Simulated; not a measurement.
Level of theory: DFT PBE, scalar-relativistic, plane waves, PAW. Cutoff 420 eV, Γ-centred meshes of about 0.25 Å⁻¹ or finer for metals and 0.3 Å⁻¹ for insulators (2π included), Gaussian smearing. No spin polarisation.

These are static total energies at zero pressure.

Two forms of Cd4S3 were relaxed alike.

A.

```
CELL_PARAMETERS angstrom
1.92887 1.11363 11.72705
-1.92887 1.11363 11.72705
0.00000 -2.22727 11.72705
ATOMIC_POSITIONS crystal
Cd 0.71192 0.71192 0.71192
Cd 0.28808 0.28808 0.28808
Cd 0.13630 0.13630 0.13630
Cd 0.86370 0.86370 0.86370
S 0.00000 0.00000 0.00000
S 0.57583 0.57583 0.57583
S 0.42417 0.42417 0.42417
```

B.

```
CELL_PARAMETERS angstrom
4.09938 0.00000 0.00000
-2.04969 3.55016 0.00000
0.00000 0.00000 12.71874
ATOMIC_POSITIONS crystal
Cd 0.00000 0.00000 0.55589
Cd 0.33333 0.66667 0.84569
Cd 0.33333 0.66667 0.28181
Cd 0.00000 0.00000 0.00565
S 0.33333 0.66667 0.48116
S 0.00000 0.00000 0.75585
S 0.00000 0.00000 0.20755
```

Task: Which would you expect to be lower, and how large is the difference?

Result: B is lower, by 11 meV/atom. A has space group R-3m (No. 166), 21.6 Å³/atom and no gap on its mesh; B has space group P3m1 (No. 156), 26.4 Å³/atom and a gap of 0.05 eV. Counting S atoms around Cd (those within 1.25 times the shortest such distance or 1.15 times the sum of covalent radii; a plus sign parts nearer from farther groups; a slash parts the counts of unlike sites), A has Cd 3/6 and B has Cd 1+1/3/4. The lower one is the more open, so pressure narrows the difference. In A, around Cd on its first site lie 6 S at 2.74 Å; Cd on its second site is surrounded by 3 S at 2.74 Å and 3 Cd at 3.09 Å; S on a site of symmetry -3m has 6 Cd at 2.74 Å; 1 more site not described. In B, Cd on its first site is surrounded by 4 S at 2.54–2.55 Å; Cd on its second site is surrounded by 3 S at 2.63 Å and 3 Cd at 3.12 Å; S on its first site has 4 Cd at 2.54–2.55 Å; 4 more sites not described. Both come from trial cells of a structure search, whose lowest cell (Cm, 28.4 Å³/atom) lies 51 meV/atom below the lower of the two.

The zero gap of R-3m may come from the functional, which often closes small gaps, or the cell may be a true semimetal. Small gaps are read on the mesh alone, and bands can cross between its points. With atoms moved at random, B (by 51 meV/atom) fell into a lower structure. A had no clear such test and can be a saddle point. Some structure types and database cells were kept out of the candidates from the start, so a known form may be missing.

The energy order follows the usual preference of Cd for tetrahedral sulfur coordination. B keeps part of that bonding, with four Cd–S contacts of 2.54–2.55 Å, whereas A places some Cd among six S at 2.74 Å, a denser and more ionic arrangement akin to the high-pressure form of CdS. The advantage is only 11 meV/atom, probably because B pays for it with a Cd site that has very few sulfur neighbours, which may also drive its relaxation to a lower structure.

With sulfur as sulfide, Cd4S3 has two electrons per formula unit more than Cd(II) needs. The Cd–Cd contacts of 3.09 and 3.12 Å suggest that these occupy Cd 5s-derived states spread over the cadmium layers; they are long for localised two-centre bonds. This fits the absent or very small gaps, though it doesn't settle whether either form is metallic. The comparison ranks two high-lying arrangements and doesn't identify the ground state; nor does it test decomposition into CdS and Cd metal, the expected outcome for so cadmium-rich a sulfide.

Wall-clock times, where recorded: PBE cell relaxation (3 runs, 7 atoms), 3.5 to 7.4 min each on one thread; PBE phonon run, 36 min on 3 threads. They ran on Arm Neoverse V2. Launch command of the longest: `dft run input.yaml --threads 3 --pin off --max-ram 7680MiB --backend cpu --events-out ev --progress --plain --runs-dir out`. This isn't a like-for-like benchmark. The hosts were shared, so the times are rough. The program was a development build.
